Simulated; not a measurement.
# An As vacancy in wurtzite AlAs, 95 atoms, charge +3

All numbers come from an electronic-structure code (PAW, plane waves, no spin–orbit coupling) at the single k point (¼, ¼, ¼) without its symmetry partners. The atoms were relaxed with PBEsol in a fixed cell; other functionals are single points on those atoms unless said otherwise. The valence top and gap of the host come from its small cell on a dense mesh, with the band extrema sought between the mesh points, lined up by the mean potential, PBEsol gap 1.62 eV, r²SCAN gap 2.13 eV. The charge correction uses an assumed dielectric constant of 10.

Cell: a = 12.012 Å, b = 13.871 Å, c = 13.158 Å, α = 90.00°, β = 90.00°, γ = 90.00°.

Nearest atoms after relaxation, from the placed atom (for vacancies from the middle of the vacant sites): Al at 2.32 Å, Al at 2.33 Å, Al at 2.33 Å, Al at 2.34 Å.

Chemical potentials μ are those of reference phases of the elements at zero temperature by the same functional (the usual solids, diamond for C, grey Sn, and the molecules H2, N2, O2, F2, Cl2, Br2 and S8).

| functional | E(defect) − E(host) − Σ nμ + q·E_VBM (eV) | monopole (eV) | alignment (eV) | formation energy at E_F = VBM (eV) | moment (μB) | wall time, shared host |
| --- | --- | --- | --- | --- | --- | --- |
| PBEsol | 3.77 | 1.41 | -0.68 | 4.50 | 0 (no spin) | 8.9 s on NVIDIA H100 (relaxation) |
| r²SCAN | 4.18 | 1.41 | -0.67 | 4.92 | 0 (no spin) | 9.4 s on NVIDIA H100 |

r²SCAN one-electron levels near the gap (the ten most localised at most), from the host's valence top, not corrected for the charge's images:

| level (eV) | spin | filling | atoms sharing it | element of the atom with most weight |
| --- | --- | --- | --- | --- |
| -0.27 | both | 2.00 | 70.1 | spread |
| -0.08 | both | 0.00 | 68.2 | spread |
| 1.61 | both | 0.00 | 12.2 | Al |
| 1.69 | both | 0.00 | 12.9 | Al |
| 1.80 | both | 0.00 | 12.6 | Al |
| 2.37 | both | 0.00 | 86.4 | spread |

The charge may sit partly in a band of the host, at the cell's one k point and not at the band edge; then the formation energy is too high and the charge correction doesn't apply as it stands.

The runs had no spin polarisation though PBEsol leaves holes or close levels at the Fermi level; a state of higher spin may be lower.

All elements are taken at their own reference at once; growth conditions shift these energies, within the limits that competing phases set.

One k point and a cell of this size can leave errors of several tenths of an eV in such numbers.
